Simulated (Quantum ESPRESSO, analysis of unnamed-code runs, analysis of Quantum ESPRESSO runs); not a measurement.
## S on a Se site in ZnSe: local vibrational mode, PBE (Quantum ESPRESSO)

How near does this set-up come to the measured local vibrational mode? Subject: S on a Se site in ZnSe. Set-up: PBE, JTH 2.0 PBE, 32-site cell, PBE lattice, k: 2x2x2 shifted. The model is a cell of 32 host atoms with 1 Se taken out and 1 S put in. The frequencies come from force constants among the defect atom and its neighbours, with the masses of the isotopes named. Other potentials or another program check that the number doesn't hang on one set of files.

Measured beforehand: Threefold local mode of S: 297 cm⁻¹, by Infrared reflectivity with Kramers-Kronig analysis (ZnSe with ~1% S) (“Optical Studies of Lattice Vibration in II-VI Semiconducting Compounds”, 1968, M. Balkanski).

Main program and level: Quantum ESPRESSO 7.5; Quantum ESPRESSO plane-wave DFT, PBE, JTH 2.0 PBE potentials; relaxation of all atoms of a defect supercell.

## Step 1: The structure

The cell holds 32 atoms: 16 Zn, 15 Se and 1 S. Cell: a = 9.921 Å, b = 9.921 Å, c = 9.921 Å, α = 109.5°, β = 109.5°, γ = 109.5°. It derives from ZnSe (space group F-43m). Nearest the centre at fractional (0.500, 0.750, 0.500): S28 at 0.00 Å, Zn7 at 2.48 Å, Zn9 at 2.48 Å, Zn12 at 2.48 Å, Zn16 at 2.48 Å, Se29 at 4.05 Å, Se30 at 4.05 Å, Se27 at 4.05 Å.

The host's primitive cell comes from a first run (Quantum ESPRESSO plane-wave DFT, PBE, JTH 2.0 PBE potentials; relaxation of cell and atoms of a defect-free cell): vectors of 4.050, 4.050 and 4.050 Å. That is 23.49 Å³ an atom, 3.2 % over the diffraction cell's volume. The supercell is built on it.

## Step 2: Relaxation, charge 0

Every later number rests on the structure around the defect, so the atoms are relaxed at the host's lattice first.

pw.in

```
&CONTROL
  calculation = 'relax'
  prefix = 'pwscf'
  outdir = './tmp'
  pseudo_dir = './pseudo'
  tprnfor = .true.
  disk_io = 'low'
  nstep = 70
  forc_conv_thr = 0.00039
  etot_conv_thr = 0.0001
/
&SYSTEM
  ibrav = 0
  nat = 32
  ntyp = 3
  ecutwfc = 36
  ecutrho = 216
  nbnd = 148
  occupations = 'smearing'
  smearing = 'fd'
  degauss = 0.00073499
/
&ELECTRONS
  conv_thr = 3d-08
  electron_maxstep = 100
  mixing_beta = 0.5
/
&IONS
  ion_dynamics = 'bfgs'
/
ATOMIC_SPECIES
Zn    65.3800 Zn.GGA_PBE-JTH.UPF
Se    78.9710 Se.GGA_PBE-JTH.UPF
S     32.0600 S.GGA_PBE-JTH.UPF
CELL_PARAMETERS angstrom
  -5.7277854552    5.7277854552   -5.7277854552
   5.7277854552    5.7277854552    5.7277854552
   5.7277854552   -5.7277854552   -5.7277854552
ATOMIC_POSITIONS crystal
Zn     0.0000000000    0.0000000000    0.0000000000
Zn     0.0000000000    0.2500000000    0.7500000000
Zn     0.0000000000    0.5000000000    0.5000000000
Zn     0.0000000000    0.7500000000    0.2500000000
Zn     0.2500000000    0.0000000000    0.7500000000
Zn     0.2500000000    0.2500000000    0.5000000000
Zn     0.2500000000    0.5000000000    0.2500000000
Zn     0.2500000000    0.7500000000    0.0000000000
Zn     0.5000000000    0.0000000000    0.5000000000
Zn     0.5000000000    0.2500000000    0.2500000000
Zn     0.5000000000    0.5000000000    0.0000000000
Zn     0.5000000000    0.7500000000    0.7500000000
Zn     0.7500000000    0.0000000000    0.2500000000
Zn     0.7500000000    0.2500000000    0.0000000000
Zn     0.7500000000    0.5000000000    0.7500000000
Zn     0.7500000000    0.7500000000    0.5000000000
Se     0.0000000000    0.0000000000    0.7500000000
Se     0.0000000000    0.2500000000    0.5000000000
Se     0.0000000000    0.5000000000    0.2500000000
Se     0.0000000000    0.7500000000    0.0000000000
Se     0.2500000000    0.0000000000    0.5000000000
Se     0.2500000000    0.2500000000    0.2500000000
Se     0.2500000000    0.5000000000    0.0000000000
Se     0.2500000000    0.7500000000    0.7500000000
Se     0.5000000000    0.0000000000    0.2500000000
Se     0.5000000000    0.2500000000    0.0000000000
Se     0.5000000000    0.5000000000    0.7500000000
S      0.5000000000    0.7500000000    0.5000000000
Se     0.7500000000    0.0000000000    0.0000000000
Se     0.7500000000    0.2500000000    0.7500000000
Se     0.7500000000    0.5000000000    0.5000000000
Se     0.7500000000    0.7500000000    0.2500000000
K_POINTS automatic
2 2 2 1 1 1
```

Command:

```
$ OMP_NUM_THREADS=1 mpirun -n 4 pw.x -nk 2 -in pw.in > pw.out
```

Log:

```text
This program is part of the open-source Quantum ESPRESSO suite
     for quantum simulation of materials; please cite
         "P. Giannozzi et al., J. Phys.:Condens. Matter 21 395502 (2009);
         "P. Giannozzi et al., J. Phys.:Condens. Matter 29 465901 (2017);
         "P. Giannozzi et al., J. Chem. Phys. 152 154105 (2020);
          URL
     in publications or presentations arising from this work. More details at

     file Zn.GGA_PBE-JTH.UPF: wavefunction(s)  0S 0P 0P 3D 0D renormalized
     file Se.GGA_PBE-JTH.UPF: wavefunction(s)  0S 4P 0P renormalized
     file S.GGA_PBE-JTH.UPF: wavefunction(s)  3S 0S 3P 0P renormalized
     Message from routine setup:
     using ibrav=0 with symmetry is DISCOURAGED, use correct ibrav instead

     K-points division:     npool     =       2
     Subspace diagonalization in iterative solution of the eigenvalue problem:
     a serial algorithm will be used

     --------------------
     sticks:   dense  smooth     PW     G-vecs:    dense   smooth      PW
     Min        2840    1899    513               136025    74090   10463
     Max        2841    1900    514               136026    74091   10466
     Sum        5681    3799   1027               272051   148181   20929

     Using Slab Decomposition

     bravais-lattice index     =            0
     lattice parameter (alat)  =      18.7476  a.u.
     unit-cell volume          =    5072.4388 (a.u.)^3
     number of atoms/cell      =           32
     number of atomic types    =            3
     number of electrons       =       288.00
     number of Kohn-Sham states=          148
     kinetic-energy cutoff     =      36.0000  Ry
     charge density cutoff     =     216.0000  Ry
     scf convergence threshold =      3.0E-08
     mixing beta               =       0.5000
     number of iterations used =            8  plain     mixing
     energy convergence thresh.=      1.0E-04
     force convergence thresh. =      3.9E-04
     Exchange-correlation= SLA PW PBX PBC
                           (   1   4   3   4   0   0   0)
     nstep                     =           70

     celldm(1)=  18.747624  celldm(2)=   0.000000  celldm(3)=   0.000000
     celldm(4)=   0.000000  celldm(5)=   0.000000  celldm(6)=   0.000000

     crystal axes: (cart. coord. in units of alat)
               a(1) = (  -0.577350   0.577350  -0.577350 )
               a(2) = (   0.577350   0.577350   0.577350 )
               a(3) = (   0.577350  -0.577350  -0.577350 )

     reciprocal axes: (cart. coord. in units 2 pi/alat)
               b(1) = (  0.000000  0.866025 -0.866025 )
               b(2) = (  0.866025  0.866025 -0.000000 )
               b(3) = (  0.866025  0.000000 -0.866025 )

     PseudoPot. # 1 for Zn read from file:
     Zn.GGA_PBE-JTH.UPF
     Pseudo is Projector augmented-wave + core cor, Zval = 12.0
     Generated using ATOMPAW code
     Shape of augmentation charge: SINC**2
     Using radial grid of 1049 points,  6 beta functions with:
                l(1) =   0
                l(2) =   0
                l(3) =   1
                l(4) =   1
                l(5) =   2
                l(6) =   2
     Q(r) pseudized with 0 coefficients

     PseudoPot. # 2 for Se read from file:
     Se.GGA_PBE-JTH.UPF
     Pseudo is Projector augmented-wave + core cor, Zval =  6.0
     Generated using ATOMPAW code
     Shape of augmentation charge: BESSEL
     Using radial grid of 1059 points,  4 beta functions with:
                l(1) =   0
                l(2) =   0
                l(3) =   1
                l(4) =   1
     Q(r) pseudized with 0 coefficients

     PseudoPot. # 3 for S  read from file:
     S.GGA_PBE-JTH.UPF
     Pseudo is Projector augmented-wave + core cor, Zval =  6.0
     Generated using ATOMPAW code
     Shape of augmentation charge: SINC**2
     Using radial grid of  999 points,  4 beta functions with:
                l(1) =   0
                l(2) =   0
                l(3) =   1
                l(4) =   1
     Q(r) pseudized with 0 coefficients

     atomic species   valence    mass     pseudopotential
     Zn               12.00    65.38000     Zn( 1.00)
     Se                6.00    78.97100     Se( 1.00)
     S                 6.00    32.06000     S ( 1.00)

     24 Sym. Ops. (no inversion) found (22 have fractional translation)

   Cartesian axes

     site n.     atom                  positions (alat units)
         1        Zn     tau(   1) = (   0.0000000   0.0000000   0.0000000  )
         2        Zn     tau(   2) = (   0.5773503  -0.2886751  -0.2886751  )
         3        Zn     tau(   3) = (   0.5773503   0.0000000   0.0000000  )
         4        Zn     tau(   4) = (   0.5773503   0.2886751   0.2886751  )
         5        Zn     tau(   5) = (   0.2886751  -0.2886751  -0.5773503  )
         6        Zn     tau(   6) = (   0.2886751   0.0000000  -0.2886751  )
         7        Zn     tau(   7) = (   0.2886751   0.2886751   0.0000000  )
         8        Zn     tau(   8) = (   0.2886751   0.5773503   0.2886751  )
         9        Zn     tau(   9) = (   0.0000000   0.0000000  -0.5773503  )
        10        Zn     tau(  10) = (   0.0000000   0.2886751  -0.2886751  )
        11        Zn     tau(  11) = (   0.0000000   0.5773503   0.0000000  )
        12        Zn     tau(  12) = (   0.5773503   0.2886751  -0.2886751  )
        13        Zn     tau(  13) = (  -0.2886751   0.2886751  -0.5773503  )
        14        Zn     tau(  14) = (  -0.2886751   0.5773503  -0.2886751  )
        15        Zn     tau(  15) = (   0.2886751   0.2886751  -0.5773503  )
        16        Zn     tau(  16) = (   0.2886751   0.5773503  -0.2886751  )
        17        Se     tau(  17) = (   0.4330127  -0.4330127  -0.4330127  )
        18        Se     tau(  18) = (   0.4330127  -0.1443376  -0.1443376  )
        19        Se     tau(  19) = (   0.4330127   0.1443376   0.1443376  )
        20        Se     tau(  20) = (   0.4330127   0.4330127   0.4330127  )
        21        Se     tau(  21) = (   0.1443376  -0.1443376  -0.4330127  )
        22        Se     tau(  22) = (   0.1443376   0.1443376  -0.1443376  )
        23        Se     tau(  23) = (   0.1443376   0.4330127   0.1443376  )
        24        Se     tau(  24) = (   0.7216878   0.1443376  -0.1443376  )
        25        Se     tau(  25) = (  -0.1443376   0.1443376  -0.4330127  )
        26        Se     tau(  26) = (  -0.1443376   0.4330127  -0.1443376  )
        27        Se     tau(  27) = (   0.4330127   0.1443376  -0.4330127  )
        28        S      tau(  28) = (   0.4330127   0.4330127  -0.1443376  )
[...]
Total force =     0.003749     Total SCF correction =     0.000030
     Energy error            =      9.0E-05 Ry
     Gradient error          =      5.0E-04 Ry/Bohr

     number of scf cycles    =   9
     number of bfgs steps    =   8

     energy             old  =   -6809.2300072544 Ry
     energy             new  =   -6809.2300975334 Ry

     CASE: energy            _new < energy            _old

     new trust radius        =       0.0059094160 bohr
     new conv_thr            =       0.0000000003 Ry

ATOMIC_POSITIONS (crystal)
Zn               0.0001900458        0.0009836236        0.0001900458
Zn               0.0001900458        0.2501900458        0.7509836236
Zn              -0.0001900458        0.5007935779        0.5000000000
Zn              -0.0001900458        0.7500000000        0.2507935779
Zn               0.2490163764       -0.0007935779        0.7492064221
Zn               0.2507935779        0.2498099542        0.5000000000
Zn               0.2591662261        0.5091662261        0.2591662261
Zn               0.2507935779        0.7500000000       -0.0001900458
Zn               0.5000000000       -0.0091662261        0.5000000000
Zn               0.5000000000        0.2498099542        0.2507935779
Zn               0.5000000000        0.5007935779       -0.0001900458
Zn               0.5000000000        0.7500000000        0.7408337739
Zn               0.7492064221       -0.0007935779        0.2490163764
Zn               0.7509836236        0.2501900458        0.0001900458
Zn               0.7492064221        0.4990163764        0.7492064221
Zn               0.7408337739        0.7500000000        0.5000000000
[...]
NEW-OLD atomic charge density approx. for the potential

     Check: negative core charge=   -0.000006

     negative rho (up, down):  7.021E-02 0.000E+00

     Self-consistent Calculation

     iteration #  1     ecut=    36.00 Ry     beta= 0.50
     Davidson diagonalization with overlap
     ethr =  1.00E-06,  avg # of iterations =  5.0

     Threshold (ethr) on eigenvalues was too large:
     Diagonalizing with lowered threshold

     Davidson diagonalization with overlap
     ethr =  1.87E-08,  avg # of iterations =  6.5

     negative rho (up, down):  7.022E-02 0.000E+00

     total energy              =   -6809.23013348 Ry
     estimated scf accuracy    <       0.00001915 Ry

     iteration #  2     ecut=    36.00 Ry     beta= 0.50
     Davidson diagonalization with overlap
     ethr =  6.65E-09,  avg # of iterations =  3.5

     negative rho (up, down):  7.022E-02 0.000E+00

     total energy              =   -6809.23013915 Ry
     estimated scf accuracy    <       0.00000326 Ry

     iteration #  3     ecut=    36.00 Ry     beta= 0.50
     Davidson diagonalization with overlap
     ethr =  1.13E-09,  avg # of iterations =  5.0

     negative rho (up, down):  7.022E-02 0.000E+00

     total energy              =   -6809.23014010 Ry
     estimated scf accuracy    <       0.00000046 Ry

     iteration #  4     ecut=    36.00 Ry     beta= 0.50
     Davidson diagonalization with overlap
     ethr =  1.59E-10,  avg # of iterations =  5.0

     negative rho (up, down):  7.022E-02 0.000E+00

     total energy              =   -6809.23014032 Ry
     estimated scf accuracy    <       0.00000014 Ry

     iteration #  5     ecut=    36.00 Ry     beta= 0.50
     Davidson diagonalization with overlap
     ethr =  4.78E-11,  avg # of iterations =  5.0

     negative rho (up, down):  7.022E-02 0.000E+00

     total energy              =   -6809.23014039 Ry
     estimated scf accuracy    <       0.00000002 Ry

     iteration #  6     ecut=    36.00 Ry     beta= 0.50
     Davidson diagonalization with overlap
     ethr =  5.87E-12,  avg # of iterations =  6.5

     negative rho (up, down):  7.022E-02 0.000E+00

     total energy              =   -6809.23014042 Ry
     estimated scf accuracy    <          3.4E-09 Ry

     iteration #  7     ecut=    36.00 Ry     beta= 0.50
     Davidson diagonalization with overlap
     ethr =  1.19E-12,  avg # of iterations =  5.5

     negative rho (up, down):  7.022E-02 0.000E+00

     total energy              =   -6809.23014043 Ry
     estimated scf accuracy    <          7.0E-10 Ry

     iteration #  8     ecut=    36.00 Ry     beta= 0.50
     Davidson diagonalization with overlap
     ethr =  2.44E-13,  avg # of iterations =  4.5

     negative rho (up, down):  7.022E-02 0.000E+00

     End of self-consistent calculation

          k = 0.4330 0.4330-0.4330 ( 18528 PWs)   bands (ev):

[...]
8.2134   8.2738   8.2738   8.2738

          k = 0.0000 0.4330 0.0000 ( 18537 PWs)   bands (ev):

[...]
-0.4368  -0.4336  -0.4269  -0.4269  -0.4191  -0.4174  -0.3946  -0.3946
    -0.3926  -0.3872  -0.2709  -0.2709  -0.2697  -0.2673  -0.2406  -0.2367
     1.0017   1.0017   1.0081   1.0620   1.0620   1.0715   1.1604   1.1895
     1.1895   1.2030   1.5776   2.2789   2.3031   2.3031   2.3163   2.7554
     2.7554   2.7622   2.8137   3.2505   3.2505   3.2694   3.3266   3.7454
     3.7454   3.8563   3.9050   3.9050   3.9748   3.9869   3.9869   3.9919
     4.0116   4.0131   4.0421   4.0421   4.0687   4.2924   4.6732   4.6914
     4.6914   4.7413   4.7785   4.7785   4.7917   4.8157   5.2048   5.2048
     8.1575   8.8279   8.9011   8.9017

     the Fermi energy is     6.9525 ev

!    total energy              =   -6809.23014043 Ry
     total all-electron energy =     -6809.230140 Ry
     estimated scf accuracy    <          9.4E-11 Ry
     smearing contrib. (-TS)   =       0.00000000 Ry
     internal energy E=F+TS    =   -6809.23014043 Ry

     The total energy is F=E-TS. E is the sum of the following terms:
     one-electron contribution =   -1476.62078844 Ry
     hartree contribution      =     718.73389966 Ry
     xc contribution           =    -432.38746012 Ry
     ewald contribution        =   -1390.03563572 Ry
     one-center paw contrib.   =   -4228.92015581 Ry

     convergence has been achieved in   8 iterations

     negative rho (up, down):  7.022E-02 0.000E+00

     Forces acting on atoms (cartesian axes, Ry/au):

[...]
atom   25 type  2   force =    -0.00012147    0.00011296    0.00011296
     atom   26 type  2   force =    -0.00000000   -0.00000000    0.00000000
     atom   27 type  2   force =    -0.00012147   -0.00011296   -0.00011296
     atom   28 type  3   force =     0.00000000    0.00000000   -0.00000000
     atom   29 type  2   force =     0.00011296    0.00012147   -0.00011296
     atom   30 type  2   force =     0.00011296    0.00011296   -0.00012147
     atom   31 type  2   force =    -0.00011296   -0.00012147   -0.00011296
     atom   32 type  2   force =    -0.00011296    0.00011296    0.00012147

     Total force =     0.001453     Total SCF correction =     0.000047
     Energy error            =      4.3E-05 Ry
     Gradient error          =      2.4E-04 Ry/Bohr

     bfgs converged in  10 scf cycles and   9 bfgs steps
     (criteria: energy <  1.0E-04 Ry, force <  3.9E-04 Ry/Bohr)

     End of BFGS Geometry Optimization

     Final energy             =   -6809.2301404262 Ry

     File ./tmp/pwscf.bfgs deleted, as requested
Begin final coordinates

ATOMIC_POSITIONS (crystal)
[...]
Se               0.5000000000       -0.0009098099        0.2516683477
Se               0.5000000000        0.2500000000        0.0000000000
Se               0.5000000000        0.5016683477        0.7490901901
S                0.5000000000        0.7500000000        0.5000000000
Se               0.7483316523       -0.0016683477       -0.0025781576
Se               0.7483316523        0.2474218424        0.7483316523
Se               0.7490901901        0.5016683477        0.5000000000
Se               0.7490901901        0.7500000000        0.2516683477
End final coordinates

=------------------------------------------------------------------------------=
   JOB DONE.
=------------------------------------------------------------------------------=
```

The job ended after 17 min (4 MPI ranks of Arm Neoverse V1, shared host; peak memory 1.6 GiB).

Step by step:

```csv
step,energy less that of the first step (eV)
0,0.0000
1,-0.0205
2,-0.0404
3,-0.0649
4,-0.0889
5,-0.0973
6,-0.0985
7,-0.0997
8,-0.1009
9,-0.1015
```

The atoms that moved most (Å):

```csv
atom,dx,dy,dz,length
Zn16,0.053,-0.053,0.053,0.091
Zn12,-0.053,0.053,0.053,0.091
Zn7,0.053,0.053,-0.053,0.091
Zn9,-0.053,-0.053,-0.053,0.091
Se22,0.015,0.015,0.004,0.021
Se29,-0.015,-0.004,0.015,0.021
Se19,-0.004,0.015,-0.015,0.021
Se17,-0.004,-0.015,0.015,0.021
```

Final coordinates:

```xyz
32
Lattice="-5.7278 5.7278 -5.7278 5.7278 5.7278 5.7278 5.7278 -5.7278 -5.7278" Properties=species:S:1:pos:R:3 pbc="T T T"
Zn    0.0056    0.0056    0.0035
Zn    5.7334   -2.8673   -2.8695
Zn    5.7334    0.0035    0.0056
Zn    5.7334    2.8583    2.8604
Zn    2.8604   -2.8695   -5.7222
Zn    2.8583    0.0035   -2.8695
Zn    2.9164    2.9164   -0.0525
Zn    2.8583    5.7334    2.8604
Zn   -0.0525   -0.0525   -5.7803
Zn    0.0035    2.8583   -2.8695
Zn    0.0035    5.7334    0.0056
Zn    5.6753    2.9164   -2.8114
Zn   -2.8695    2.8604   -5.7222
Zn   -2.8673    5.7334   -2.8695
Zn    2.8583    2.8583   -5.7243
Zn    2.9164    5.6753   -2.8114
Se    4.2915   -4.3106   -4.2811
Se    4.2958   -1.4319   -1.4319
Se    4.2915    1.4467    1.4172
Se    4.2958    4.2958    4.2958
Se    1.4172   -1.4276   -4.3106
Se    1.4467    1.4467   -1.4276
Se    1.4467    4.2915    1.4172
Se    7.1450    1.4467   -1.4363
Se   -1.4276    1.4172   -4.3106
Se   -1.4319    4.2958   -1.4319
Se    4.3002    1.4467   -4.2811
S     4.2958    4.2958   -1.4319
Se   -4.3106    4.2915   -4.2811
Se    1.4172    1.4172   -7.1554
Se    1.4467    4.3002   -4.2811
Se    1.4467    7.1450   -1.4363
```

Neighbours of S28 at the end:

```csv
atom,distance (Å)
Zn7,2.389
Zn12,2.389
Zn16,2.389
Zn9,2.389
Se31,4.029
Se30,4.029
Se25,4.029
Se32,4.029
Se19,4.029
Se17,4.029
Se22,4.029
Se23,4.029
Se24,4.029
Se27,4.029
Se21,4.029
Se29,4.029
```

First to last step the energy falls by 0.101 eV; the largest move, 0.09 Å, is that of Zn12 and 3 other atoms alike.

(Part 1 of 2 ends here.)

[Logs are printed without paths, hosts, clocks, repeated set-up lines and the standing remarks that a program may print on its own settings, such as how far it seeks lower states.]

[Hosts, paths, dates, database ids (printed as entryN), source tags and the programs' standing remarks are cut or masked in the printed files.]

[For some hosts the program warned that the k-mesh of the response run may be too coarse for force constants and the static dielectric constant; such warnings are not shown here.]
